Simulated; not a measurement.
Level of theory: DFT PBE, scalar-relativistic, plane waves, PAW. Cutoff 420 eV, Γ-centred meshes of about 0.25 Å⁻¹ or finer for metals and 0.3 Å⁻¹ for insulators (2π included), Gaussian smearing. No spin polarisation.

Relaxed structures of In2SiS5, with energies over the first row. Coordination counts S atoms around In and Si (those within 1.25 times the shortest such distance or 1.15 times the sum of covalent radii, 1.27 where that leaves under three; a plus sign parts nearer from farther groups).

```json
{"#": "1", "form": "P-3m1", "sites": "In 2d; Si 1a; S 2d, 2d, 1b", "V (Å³/atom)": "24.5", "coordination": "In 3+3, Si 6", "ΔE (meV/atom)": "0"}
{"#": "2", "form": "Cmcm", "sites": "In 8f; Si 4c; S 8f, 8f, 4c", "V (Å³/atom)": "23.5", "coordination": "In 6, Si 4+2", "ΔE (meV/atom)": "39"}
```

A further structure, relaxed alike:

```
In Si S
1.0
     5.70411   -2.84374    0.00000
     5.70411    2.84374    0.00000
    -4.98582    0.00000    6.63165
In Si S
2 1 5
Direct
  0.41970 0.40677 0.21320
  0.59323 0.58030 0.78680
  0.02176 0.97824 0.00000
  0.11570 0.69993 0.72993
  0.30007 0.88430 0.27007
  0.75638 0.24361 0.50000
  0.94966 0.40650 0.09427
  0.59350 0.05034 0.90573
```

**Question.** Place it among the others.

**Answer.** It is the lowest, 139 meV/atom below row 1, with space group C2 (No. 5) and 26.9 Å³/atom. Counting S atoms around In and Si, this cell has In 4, Si 4 and row 1 has In 3+3, Si 6. In is surrounded by 4 S at 2.41–2.60 Å; Si has 4 S at 2.10–2.20 Å; around S on a site of symmetry 1 lie 1 Si at 2.10 Å and 1 In at 2.47 Å; S on a site of symmetry 2 is surrounded by 2 In at 2.41 Å; 1 more site not described.

No dispersion correction is applied, so the spacing and binding between layers, chains or molecules are poorly described (P-3m1), and this can change margins and order among such cells. With atoms moved at random, the further cell came back. Row 1 and row 2 had no clear such test and can be saddle points. Some structure types and database cells were kept out of the candidates from the start, so a known form may be missing.

Wall time of the runs, where recorded: PBE cell relaxation (3 runs, 8 to 16 atoms), 2.8 to 20 min each on one thread; PBE phonon run, 28 min on 3 threads. They ran on Arm Neoverse V1. Launch command of the longest: `dft run input.yaml --threads 3 --pin off --max-ram 7680MiB --backend cpu --events-out ev --progress --plain --runs-dir out`. This isn't a like-for-like benchmark. The hosts were shared, so the times are rough. The program was a development build.
